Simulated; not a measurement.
An ordered 4-atom cell of KAgF2 on the rocksalt lattice (R-3m), relaxed with r2SCAN, was run under altered settings. All numbers are computed, without spin polarisation but where a row says otherwise.

```yaml
crystal:
  lattice:
    - [1.82561, 1.05402, 5.73175]
    - [-1.82561, 1.05402, 5.73175]
    - [0.00000, -2.10803, 5.73175]
  atoms:
    - { symbol: K, position: [0.00000, 0.00000, 0.00000] }
    - { symbol: Ag, position: [0.50000, 0.50000, 0.50000] }
    - { symbol: F, position: [0.24382, 0.24382, 0.24382] }
    - { symbol: F, position: [0.75618, 0.75618, 0.75618] }
```

The base run's other keys:
```yaml
kpoints:
  mp_grid: { grid: [4, 4, 4] }
hamiltonian:
  xc: hse06
scf:
  occupations: { method: fixed }
  n_extra_bands: 5
```

It takes 13 iterations with 1261 plane waves at 420 eV and 13 k points, and leaves a mean stress of +2.06 GPa. The gap over this mesh is 3.741 eV.

Outcomes, with energy and stress as changes against the base:
```tsv
setting	outcome	ΔF (meV/atom)	Δ mean stress (GPa)	gap on the mesh (eV)	iterations
PBE hybrid, exx coeff 0.3, unscreened	converged	–	-0.4	5.059	18
PBE hybrid, exx coeff 0.4, omega 0.1 1/Å	converged	–	-0.7	5.599	19
scf.occupations: cold 4	converged	+1446	-9.9	–	34
basis.ecutrho_ratio: 12	converged	0.0	0.0	3.741	13
```
A dash marks a value that wasn't obtained or can't be compared. Stress is positive in compression.

- PBE hybrid, exx coeff 0.3, unscreened. That is 30 % exact exchange, at all ranges, against HSE06's 25 % screened at 0.208 1/Å. The mean stress moves by -0.4 GPa and the gap on the mesh by +1.318 eV (to 5.059). Totals of different functionals aren't comparable.
- PBE hybrid, exx coeff 0.4, omega 0.1 1/Å. That is 40 % exact exchange, screened with ω = 0.1 1/Å, against HSE06's 25 % screened at 0.208 1/Å. The mean stress moves by -0.7 GPa and the gap on the mesh by +1.858 eV (to 5.599). Totals of different functionals aren't comparable. The program warns that on this mesh the truncation of the exchange isn't bounded, so part of the change can be an error of the mesh.
- scf.occupations: cold 4. The free energy moves by +1446 meV an atom, the mean stress by -9.9 GPa and the gap on the mesh by +0.220 eV (to 3.962). The term −TS is +1969 meV an atom, of a sign that arises since this scheme's broadening is partly negative. A width of 4 eV moves electrons across a gap of 3.74 eV: this is no longer the ground state.

Within 1 meV an atom, 0.1 GPa and 0.005 eV of the base stay: basis.ecutrho_ratio: 12.

The runs are scalar-relativistic, without spin-orbit coupling.

The program warns that its thresholds are loose for a hybrid's stress.

The meshes of the hybrids are coarse, so their gaps aren't converged to the digits shown.

Timing: 5 timed runs behind this (inputs of 4 atoms) took 28 to 36 s of wall time each (median 30 s), on 4 threads (processor not recorded). Of these: HSE06 single point, 28 s. Launch command: `dft run input.yaml --threads 4 --pin off --max-ram 3686MiB --backend cpu --events-out ev --progress --plain --runs-dir out`. The program was a development build.
